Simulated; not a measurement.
Computed with DFT PBE, scalar-relativistic, plane waves, PAW. The screen uses 420 eV, coarse Γ-centred meshes (up to 0.6 Å⁻¹ on the start cell), Gaussian smearing of 0.15 eV, tolerances of 0.08 eV/Å and 0.8 GPa and 16 steps at most, with the symmetry of each start kept. Magnetic atoms start with parallel moments. Energies are free energies per atom, good to about 0.1 eV/atom between metallic cells, end volumes are rough, and groups of ends are read at 0.1 Å.

Two unrelaxed guesses for CrCl4:

A.

```
Cr Cl
1.0
     5.04752    0.00000    0.00000
     0.00000    5.04752    0.00000
     0.00000    0.00000    5.04752
Cr Cl
1 4
Direct
  0.50000 0.50000 0.50000
  0.00000 0.00000 0.00000
  0.50000 0.50000 0.00000
  0.50000 0.00000 0.50000
  0.00000 0.50000 0.50000
```

B.

```
Cr Cl
1.0
     3.12983    1.80701    4.42217
    -3.12983    1.80701    4.42217
     0.00000   -3.61401    4.42217
Cr Cl
1 4
Direct
  0.00000 0.00000 0.00000
  0.00000 0.00000 0.50000
  0.50000 0.00000 0.00000
  0.00000 0.50000 0.00000
  0.50000 0.50000 0.50000
```

Question: Does the order of the two change on relaxation?

Answer: As given, A is lower by 0.49 eV/atom. Relaxed, both fall into the same structure. A goes from Pm-3m at 25.7 Å³/atom to Pm-3m at 21.8 Å³/atom and gains 0.08 eV/atom. B goes from R-3m at 30.0 Å³/atom to Pm-3m at 21.7 Å³/atom and gains 0.57 eV/atom. The closest pair in A goes from Cr–Cl at 2.52 Å to Cr–Cl at 2.39 Å. The closest pair in B goes from Cr–Cl at 2.86 Å to Cr–Cl at 2.39 Å. At the end, in A: around Cr lie 6 Cl at 2.39 Å; around Cl on a site of symmetry m-3m lie 12 Cl at 3.38 Å (long against the sum of covalent radii); Cl on a site of symmetry 4/mmm has 2 Cr at 2.39 Å and 12 Cl at 3.38 Å. The lowest end among all the guesses of this search lies 0.53 eV/atom under the better of the two.

No Hubbard U is applied to the 3d shell of Cr. Other magnetic orders may lie lower.

Timing: of two of the runs behind this (PBE cell relaxation; inputs of 5 atoms), the shorter took 13 s of wall time and the longer 50 s, on one thread of Arm Neoverse V2. Launch command: `dft run input.yaml --threads 1 --pin off --max-ram 2560MiB --backend cpu --events-out ev --progress --plain --runs-dir out`. The hosts were shared with other jobs. The program was a development build.
